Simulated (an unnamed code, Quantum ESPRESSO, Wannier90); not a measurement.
# Ballistic channels from Wannier functions: straight chain of alternating Cu and I, spacing 2.42 Å, part 4 of 5

Aim: a Wannier model and the conductance steps that follow from it, for this wire: straight chain of alternating Cu and I, spacing 2.42 Å.

Quantum ESPRESSO 7.5 and Wannier90 3.1.0; plane-wave DFT, PBEsol, GBRV ultrasoft pseudopotentials; cross-check by the unnamed code with PAW datasets.

So far. Step 2 (Self-consistent run): The run needed 11 iterations to bring the estimated error under 1e-07 Ry. Step 6 (Wannier functions and transport): Bands and channels are those of the Wannier model: bands that were not projected, and all outside the frozen window, are missing or only approximate.

### 9. Localisation, bands and conductance, with dis_froz_max − E_F = 0.0

Level of this step: maximally localised Wannier functions and ballistic conductance; plane-wave DFT, PBEsol, GBRV ultrasoft pseudopotentials (Wannier90).

How much does a setting matter? One run is repeated with a change.

Contents of wan_w.win:

```
num_wann = 10
num_bands = 29
num_iter = 200
num_print_cycles = 20
conv_tol = 1e-8
conv_window = 5
guiding_centres = true
dis_num_iter = 1500
dis_conv_tol = 1e-8
dis_win_min = -14.3051
dis_win_max = 5.6949
dis_froz_max = -3.3051
search_shells = 120
fermi_energy = -3.3051

transport = true
transport_mode = bulk
one_dim_axis = z
dist_cutoff = 19.27
dist_cutoff_mode = one_dim
tran_win_min = -4.0
tran_win_max = 2.0
tran_energy_step = 0.02

bands_plot = true
bands_num_points = 96
begin kpoint_path
G 0.0 0.0 0.0 Z 0.0 0.0 0.5
end kpoint_path

begin projections
Cu:s;d
I:s;p
end projections

begin unit_cell_cart
ang
  8.0000000000 0.0000000000 0.0000000000
  0.0000000000 8.0000000000 0.0000000000
  0.0000000000 0.0000000000 4.8432000000
end unit_cell_cart

begin atoms_frac
  Cu 0.0000000000 0.0000000000 0.0000000000
  I  0.0000000000 0.0000000000 0.5000000000
end atoms_frac

mp_grid = 1 1 8
begin kpoints
  0.0 0.0 0.0000000000
  0.0 0.0 0.1250000000
  0.0 0.0 0.2500000000
  0.0 0.0 0.3750000000
  0.0 0.0 0.5000000000
  0.0 0.0 0.6250000000
  0.0 0.0 0.7500000000
  0.0 0.0 0.8750000000
end kpoints
```

Started as:

```bash
$ OMP_NUM_THREADS=1 wannier90.x wan_w > wan_w.run.log
```

The program printed:

```text
[banner, memory and clock lines left out]
+---------------------------------------------------+
             |                                                   |
             |                   WANNIER90                       |
             |                                                   |
             +---------------------------------------------------+
             |                                                   |
             |        Welcome to the Maximally-Localized         |
             |        Generalized Wannier Functions code         |
             |                             |
             |                                                   |
             |                                                   |
             |  Wannier90 Developer Group:                       |
             |    Giovanni Pizzi    (EPFL)                       |
             |    Valerio Vitale    (Cambridge)                  |
             |    David Vanderbilt  (Rutgers University)         |
             |    Nicola Marzari    (EPFL)                       |
             |    Ivo Souza         (Universidad del Pais Vasco) |
             |    Arash A. Mostofi  (Imperial College London)    |
             |    Jonathan R. Yates (University of Oxford)       |
             |                                                   |
             |  For the full list of Wannier90 3.x authors,      |
             |  please check the code documentation and the      |
             |  README on the GitHub page of the code            |
             |                                                   |
             |                                                   |
             |                                                   |
             |  [ref] "Wannier90 as a community code:            |
             |        new features and applications",            |
             |        165902 (2020).                             |
             |            |
             |                                                   |
             |  in any publications arising from the use of      |
             |                                                   |
             |  [ref] "Maximally Localized Generalised Wannier   |
             |         Functions for Composite Energy Bands"     |
             |         N. Marzari and D. Vanderbilt              |
             |         Phys. Rev. B 56 12847 (1997)              |
             |                                                   |
             |  [ref] "Maximally Localized Wannier Functions     |
             |         for Entangled Energy Bands"               |
             |         I. Souza, N. Marzari and D. Vanderbilt    |
             |         Phys. Rev. B 65 035109 (2001)             |
             |                                                   |
             |                                                   |
             | Copyright (c) 1996-2020                           |
             |        The Wannier90 Developer Group and          |
             |        individual contributors                    |
             |                                                   |
             |      Release: 3.1.0        5th March    2020      |
             |                                                   |
             | This program is free software; you can            |
             | redistribute it and/or modify it under the terms  |
             | of the GNU General Public License as published by |
             | the Free Software Foundation; either version 2 of |
             | the License, or (at your option) any later version|
             |                                                   |
             | This program is distributed in the hope that it   |
             | will be useful, but WITHOUT ANY WARRANTY; without |
             | even the implied warranty of MERCHANTABILITY or   |
             | FITNESS FOR A PARTICULAR PURPOSE. See the GNU     |
             | General Public License for more details.          |
             |                                                   |
             | You should have received a copy of the GNU General|
             | Public License along with this program; if not,   |
             | write to the Free Software Foundation, Inc.,      |
             | 675 Mass Ave, Cambridge, MA 02139, USA.           |
             |                                                   |
             +---------------------------------------------------+
[date or host left out]
             +---------------------------------------------------+

 ******************************************************************************
 * -> Using CODATA 2006 constant values                                       *
 *    (                      *
 * -> Using Bohr value from CODATA                                            *
 ******************************************************************************

 Running in serial (with parallel executable)

                                    ------
                                    SYSTEM
                                    ------

                              Lattice Vectors (Ang)
                    a_1     8.000000   0.000000   0.000000
                    a_2     0.000000   8.000000   0.000000
                    a_3     0.000000   0.000000   4.843200

                   Unit Cell Volume:     309.96480  (Ang^3)

                        Reciprocal-Space Vectors (Ang^-1)
                    b_1     0.785398   0.000000   0.000000
                    b_2     0.000000   0.785398   0.000000
                    b_3     0.000000   0.000000   1.297321

 *----------------------------------------------------------------------------*
 |   Site       Fractional Coordinate          Cartesian Coordinate (Ang)     |
 +----------------------------------------------------------------------------+
 | Cu   1   0.00000   0.00000   0.00000   |    0.00000   0.00000   0.00000    |
 | I    1   0.00000   0.00000   0.50000   |    0.00000   0.00000   2.42160    |
 *----------------------------------------------------------------------------*
                                ------------
                                K-POINT GRID
                                ------------

             Grid size =  1 x  1 x  8      Total points =    8

 *---------------------------------- MAIN ------------------------------------*
 |  Number of Wannier Functions               :                10             |
 |  Number of Objective Wannier Functions     :                10             |
 |  Number of input Bloch states              :                29             |
[...]
283      15.03067472      15.03067455       1.111E-08      0.16    <-- DIS
     284      15.03067471      15.03067455       1.082E-08      0.17    <-- DIS
     285      15.03067471      15.03067455       1.054E-08      0.17    <-- DIS
     286      15.03067470      15.03067455       1.027E-08      0.17    <-- DIS
     287      15.03067470      15.03067455       1.000E-08      0.17    <-- DIS
     288      15.03067469      15.03067455       9.741E-09      0.17    <-- DIS
     289      15.03067469      15.03067455       9.489E-09      0.17    <-- DIS

             <<<      Delta < 1.000E-08  over  3 iterations     >>>
             <<< Disentanglement convergence criteria satisfied >>>

        Final Omega_I    15.03067455 (Ang^2)

 +----------------------------------------------------------------------------+

 Writing checkpoint file wan_w.chk... done

 *------------------------------- WANNIERISE ---------------------------------*
 +--------------------------------------------------------------------+<-- CONV
 | Iter  Delta Spread     RMS Gradient      Spread (Ang^2)      Time  |<-- CONV
 +--------------------------------------------------------------------+<-- CONV

 Initial State
  WF centre and spread    1  ( -0.000000,  0.000001,  0.000000 )     3.08097765
  WF centre and spread    2  (  0.000000, -0.000000,  0.000000 )     0.54104614
  WF centre and spread    3  ( -0.000000,  0.000000, -0.000000 )     0.46781217
  WF centre and spread    4  (  0.000000,  0.000000, -0.000000 )     0.46781217
  WF centre and spread    5  ( -0.000000,  0.000000, -0.000000 )     0.39043347
  WF centre and spread    6  (  0.000000, -0.000000, -0.000000 )     0.39428074
  WF centre and spread    7  ( -0.000000,  0.000000,  2.421600 )     4.54815978
  WF centre and spread    8  (  0.000000, -0.000000,  2.421600 )     2.80461427
  WF centre and spread    9  (  0.000000, -0.000000,  2.421600 )     1.83392675
  WF centre and spread   10  (  0.000000, -0.000000,  2.421600 )     1.83392675
  Sum of centres and spreads ( -0.000000,  0.000001,  9.686400 )    16.36298990

      0     0.164E+02     0.0000000000       16.3629899006       0.17  <-- CONV
        O_D=      0.0000000 O_OD=      1.3323154 O_TOT=     16.3629899 <-- SPRD
 Cycle:      1
  WF centre and spread    1  ( -0.000000,  0.000001,  0.000000 )     3.10604400
  WF centre and spread    2  (  0.000000, -0.000000,  0.000000 )     0.53791865
  WF centre and spread    3  ( -0.000000,  0.000000, -0.000000 )     0.46876871
  WF centre and spread    4  (  0.000000,  0.000000, -0.000000 )     0.46876871
  WF centre and spread    5  ( -0.000000,  0.000000, -0.000000 )     0.39043347
  WF centre and spread    6  (  0.000000, -0.000000, -0.000000 )     0.39428074
[...]
Sum of centres and spreads ( -0.000000,  0.000001,  9.686400 )    16.22957438

      1    -0.133E+00     1.5724992430       16.2295743785       0.17  <-- CONV
        O_D=      0.0000000 O_OD=      1.1988998 O_TOT=     16.2295744 <-- SPRD
 Delta: O_D=  0.1807753E-11 O_OD= -0.1334155E+00 O_TOT= -0.1334155E+00 <-- DLTA
 Cycle:     20
[...]
Sum of centres and spreads ( -0.000000,  0.000001,  9.686400 )    16.04283619

     20    -0.983E-07     0.0019365255       16.0428361920       0.18  <-- CONV
        O_D=      0.0000000 O_OD=      1.0121616 O_TOT=     16.0428362 <-- SPRD
 Delta: O_D= -0.4544899E-13 O_OD= -0.9832614E-07 O_TOT= -0.9832619E-07 <-- DLTA

             <<<     Delta < 1.000E-08  over  5 iterations     >>>
             <<< Wannierisation convergence criteria satisfied >>>

 Final State
[...]
WF centre and spread    3  ( -0.000000,  0.000000, -0.000000 )     0.47819754
  WF centre and spread    4  (  0.000000,  0.000000, -0.000000 )     0.47819754
  WF centre and spread    5  ( -0.000000,  0.000000, -0.000000 )     0.39043347
  WF centre and spread    6  (  0.000000, -0.000000, -0.000000 )     0.39428074
  WF centre and spread    7  (  0.000000,  0.000000,  2.421600 )     4.45809427
  WF centre and spread    8  (  0.000000, -0.000000,  2.421600 )     2.37217995
  WF centre and spread    9  ( -0.000000, -0.000000,  2.421600 )     1.81656178
  WF centre and spread   10  (  0.000000, -0.000000,  2.421600 )     1.81656178
  Sum of centres and spreads ( -0.000000,  0.000001,  9.686400 )    16.04283576

         Spreads (Ang^2)       Omega I      =    15.030674547
        ================       Omega D      =     0.000000000
                               Omega OD     =     1.012161216
    Final Spread (Ang^2)       Omega Total  =    16.042835762

 Writing checkpoint file wan_w.chk... done

 *---------------------------------------------------------------------------*
 |                               PLOTTING                                    |
 *---------------------------------------------------------------------------*

 Translated centres
    translation centre in fractional coordinate:  0.000000  0.000000  0.250000
  WF centre     1  ( -0.000000,  0.000001,  0.000000 )
  WF centre     2  (  0.000000, -0.000000,  0.000000 )
  WF centre     3  ( -0.000000,  0.000000, -0.000000 )
  WF centre     4  (  0.000000,  0.000000, -0.000000 )
  WF centre     5  ( -0.000000,  0.000000, -0.000000 )
  WF centre     6  (  0.000000, -0.000000, -0.000000 )
  WF centre     7  (  0.000000,  0.000000,  2.421600 )
  WF centre     8  (  0.000000, -0.000000,  2.421600 )
  WF centre     9  ( -0.000000, -0.000000,  2.421600 )
  WF centre    10  (  0.000000, -0.000000,  2.421600 )

 Calculating interpolated band-structure

 *---------------------------------------------------------------------------*
 |                              TRANSPORT                                    |
 *---------------------------------------------------------------------------*

 Calculation of Quantum Conductance and DoS: bulk mode

 Maximum imaginary part of the real-space Hamiltonian:     0.000000

     Maximum real part of the real-space Hamiltonian at each lattice point
            Lattice point R           Max |H_ij(R)|
                  -5                     0.000000
                  -4                     0.014938
                  -3                     0.028457
                  -2                     0.135944
                  -1                     2.121402
                   0                     5.970665
                   1                     2.121402
                   2                     0.135944
                   3                     0.028457
                   4                     0.014938
                   5                     0.000000

 Number of unit cells inside the principal layer:     4
 Number of Wannier Functions inside the principal layer:    40

 Calculating quantum conductance and density of states... done

 All done: wannier90 exiting
[key lines of the parts left out:]
|  Fermi energy (eV)                         :            -3.305             |
```

The total spread is 16.0 against 16.1 Å². Between −2 and 1.5 eV the channel count differs from the first run's at 0 % of the energies, and at the Fermi level it is 0 against 0.

(Continued in part 5 of 5.)

[Logs are printed without paths, hosts, clocks, repeated set-up lines and the standing remarks that a program may print on its own settings, such as how far it seeks lower states.]

[Hosts, paths, dates, database ids (printed as entryN), source tags and the programs' standing remarks are cut or masked in the printed files.]

[Maps of the electrostatic potential energy from the unnamed code leave out the sawtooth potential of an applied field or a dipole correction, so their vacuum need not be flat; planar profiles and work functions include it.]
